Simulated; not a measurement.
# YP: a single-point run

Aim: a sound single-point run of YP. The structure is shown as the input types it.

Method: density functional or hybrid calculation with the settings of its input, plane waves (as first typed).

2 further runs of the same task are left out: 2 that didn't finish.

### Step 1. The structure to begin with

Symmetry: Fm-3m, No. 225, cubic system. Conventional cell: a = 5.684 Å, b = 5.684 Å, c = 5.684 Å, α = 90.00°, β = 90.00°, γ = 90.00°. Y (site symmetry m-3m) has 6 P at 2.84 Å as nearest neighbours. Around P (site symmetry m-3m) lie 6 Y at 2.84 Å.

As a file:

```xyz
2
Lattice="0.0000 2.8419 2.8419 2.8419 0.0000 2.8419 2.8419 2.8419 0.0000" Properties=species:S:1:pos:R:3 pbc="T T T"
Y     0.0000    0.0000    0.0000
P     2.8419    2.8419    2.8419
```

### Step 2. Input and run

The input, input.yaml:

```yaml
crystal:
  lattice:
    - [0.0, 2.8419402559, 2.8419402559]
    - [2.8419402559, 0.0, 2.8419402559]
    - [2.8419402559, 2.8419402559, 0.0]
  atoms:
    - { symbol: "Y", position: [0.0, 0.0, 0.0] }
    - { symbol: P, position: [0.5, 0.5, 0.5] }
kpoints:
  mp_grid: { grid: [2, 4, 6] }
hamiltonian:
  xc: pbe
scf:
  occupations: { method: fermi_dirac, width: 0.02 }
  n_extra_bands: 4
output:
  forces: true
  stress: true
  eigenvalues: true
```

Run with:

```console
$ dft run input.yaml --threads 4 --pin off --max-ram 3686MiB --backend cpu --events-out ev --progress --plain --runs-dir out
```

**Question.** How will this run end, and is anything wrong with its input?

This run ends as converged, with warnings (symmetry narrowed by mesh). Its log warns: «crystal.symmetry: narrowed to the stabiliser of the k-point mesh — unitary ops 48 → 4; excluded 44 operations that carry a point of the 2×4×6 mesh (shift [0, 0 ...»

The suspect setting: kpoints.mp_grid.grid is [2, 4, 6]. The mesh doesn't respect the lattice's symmetry: fewer operations survive, and spurious anisotropy appears.

Run again and compare: set kpoints.mp_grid.grid to [6, 6, 6].

Time and hardware: of two timed runs behind this (inputs of 2 atoms), the shorter needed 0.34 s of wall time and the longer 0.35 s, on 4 threads (processor not recorded). Among them: PBE single point, 0.35 s. The program was a development build.
